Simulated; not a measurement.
The calculation used an electronic-structure code, DFT PBE, scalar-relativistic, plane waves, PAW. All cells share a 420 eV cutoff and Γ-centred k meshes spaced at most about 0.3 Å⁻¹ (about 0.25 or finer for metals, 2π included). Collinear spin in cells that started with moments and kept them past the coarse steps, no spin elsewhere.

Each of these unrelaxed guesses is relaxed in cell and atoms within its symmetry. A guess keeps its type if space group and coordination stay and the shape of the cell changes little (axis ratios within about 15 %, angles within 6°); the volume may change.

1. HgH3

```
Hg H
1.0
     3.72041    0.00000    0.00000
    -1.86021    3.22197    0.00000
     0.00000    0.00000    4.47357
Hg H
1 3
Cartesian
  0.0000 0.0000 0.0000
  2.6866 0.5969 2.2368
  1.8602 2.0283 2.2368
  1.0338 0.5969 2.2368
```

2. CoW2 (collinear spin from parallel moments)

```
Co W
1.0
     2.78592    0.00000    0.00000
    -1.39296    2.41268    0.00000
     0.00000    0.00000   13.42526
Co W
2 4
Direct
  0.33333 0.66667 0.25000
  0.66667 0.33333 0.75000
  0.33333 0.66667 0.91667
  0.33333 0.66667 0.58333
  0.66667 0.33333 0.08333
  0.66667 0.33333 0.41667
```

3. Si2C

```
Si C
1.0
     2.73095    0.00000    0.00000
    -1.36547    2.36507    0.00000
     0.00000    0.00000    6.68943
Si C
2 1
Direct
  0.33333 0.66667 0.66667
  0.66667 0.33333 0.33333
  0.00000 0.00000 0.00000
```

4. Sn3SbSe

```
Sn Sb Se
1.0
     3.37556    1.94888    3.40748
    -3.37556    1.94888    3.40748
     0.00000   -3.89777    3.40748
Sn Sb Se
3 1 1
Direct
  0.09718 0.56759 0.56759
  0.56759 0.56759 0.09718
  0.56759 0.09718 0.56759
  0.95935 0.95935 0.95935
  0.49305 0.49305 0.49305
```

Problem. Which guesses survive the relaxation?

Solution. Guess 2 keeps its type.

```json
{"guess": "1", "kept": "no", "start group": "P-6m2", "end group": "P-6m2", "V start (Å³/atom)": "13.4", "V end": "10.7", "b/a and c/a, end over start": "1.00, 1.79", "nearest neighbours start": "H 2, Hg 6", "nearest neighbours end": "H 2, Hg 12"}
{"guess": "2", "kept": "yes", "start group": "P6_3/mmc", "end group": "P6_3/mmc", "V start (Å³/atom)": "15.0", "V end": "14.5", "b/a and c/a, end over start": "1.00, 1.00", "nearest neighbours start": "Co 12, W 12", "nearest neighbours end": "Co 12, W 12"}
{"guess": "3", "kept": "no", "start group": "P-3m1", "end group": "P-3m1", "V start (Å³/atom)": "14.4", "V end": "10.8", "b/a and c/a, end over start": "1.00, 0.59", "nearest neighbours start": "C 12, Si 12", "nearest neighbours end": "C 6, Si 3"}
{"guess": "4", "kept": "no", "start group": "R3m", "end group": "R3m", "V start (Å³/atom)": "26.9", "V end": "36.4", "b/a and c/a, end over start": "1.00, 1.29", "nearest neighbours start": "Sb 3, Se 3, Sn 1", "nearest neighbours end": "Sb 3, Se 6, Sn 5"}
```

Neighbours count within 15 % of an atom's shortest distance; end groups are read at 0.02 Å (0.05 Å in metals).

Weakly bound directions are ill-defined at this level, which has no dispersion term (HgH3 P-6m2). Spin–orbit coupling, which can matter for Hg, Sb and W, is left out. A magnetic state wasn't ruled out in cells without spin, among them HgH3 P-6m2, Sn3SbSe R3m. Another magnetic order may lie lower. Cells relaxed within their symmetry can be saddle points.

Timing: 4 of the runs behind this (PBE cell relaxation; inputs of 3 to 6 atoms) took 29 s to 10 min of wall time each, on one thread of various Arm Neoverse and Intel Xeon processors. Launch command: `dft run input.yaml --threads 1 --pin off --max-ram 2560MiB --backend cpu --events-out ev --progress --plain --runs-dir out`. The hosts were shared, so the times are rough. The program was a development build.
